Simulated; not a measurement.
Level: PBE, no spin polarisation; 420 eV; 5×5×5 Γ-centred mesh; tetrahedron occupations; fixed geometry.

Computed maps in the lattice plane spanned by a (left to right, 5.80 Å, 18 points from zero) and b (bottom to top, 5.80 Å, 18 points from zero), 90° apart, at height 0.000 along c. The fields are smooth PAW ones with compensation charges, not the true ones near nuclei.

Valence density. Digits on a logarithmic scale: 0 up to 0.03 e/Å³, each further digit a factor of 1.6, 9 from 1.3 e/Å³ up:
```
999753100000135799
998643210001234689
876543321112234567
554443333223334445
333334444444443333
112234456765443321
001234579997543210
000124699999643100
000124799999742100
000134699999642100
001234579997543210
112334456765443221
333334444444443333
554443332233334445
876543221112334567
998643210001234689
999753100000135799
999853100000135899
```

ELF. Ten even steps from '0' (0.00) to '9' (0.78):
```
776421100000012467
664322110000122346
443333211001233334
322344432112444322
112345432223454321
001244322322344211
000123232223233110
000012220002222100
000012320002321000
000122220002221000
001133232223232100
011244322322344210
112345432223454321
322344421123444322
443333210011233334
664322100001122346
776421000000112467
976431000000013467
```

Question: The cell is In₂HgSe₄. Which atoms lie within 0.2 Å of this plane, and where (fractions of a and b)?

Answer: Hg at (0.00, 0.00), In at (0.50, 0.50). The whole cell:
```yaml
crystal:
  lattice:
    - [0.00000, 5.80484, 0.00000]
    - [5.80484, 0.00000, 0.00000]
    - [2.90242, 2.90242, -5.80390]
  atoms:
    - { symbol: In, position: [0.75000, 0.25000, 0.50000] }
    - { symbol: Hg, position: [0.00000, 0.00000, 0.00000] }
    - { symbol: Se, position: [0.36500, 0.40500, 0.73000] }
    - { symbol: Se, position: [0.59500, 0.09500, 0.27000] }
    - { symbol: Se, position: [0.90500, 0.86500, 0.73000] }
    - { symbol: Se, position: [0.13500, 0.63500, 0.27000] }
    - { symbol: In, position: [0.50000, 0.50000, 0.00000] }
```

Origin: a known structure type with other elements, at an estimated volume, so it need not be a known compound. Caveats: empty levels are not fully converged.

Time and hardware: the run behind this (7 atoms in its input) needed 76 s (wall time) on one thread (processor not recorded). The program was a development build.
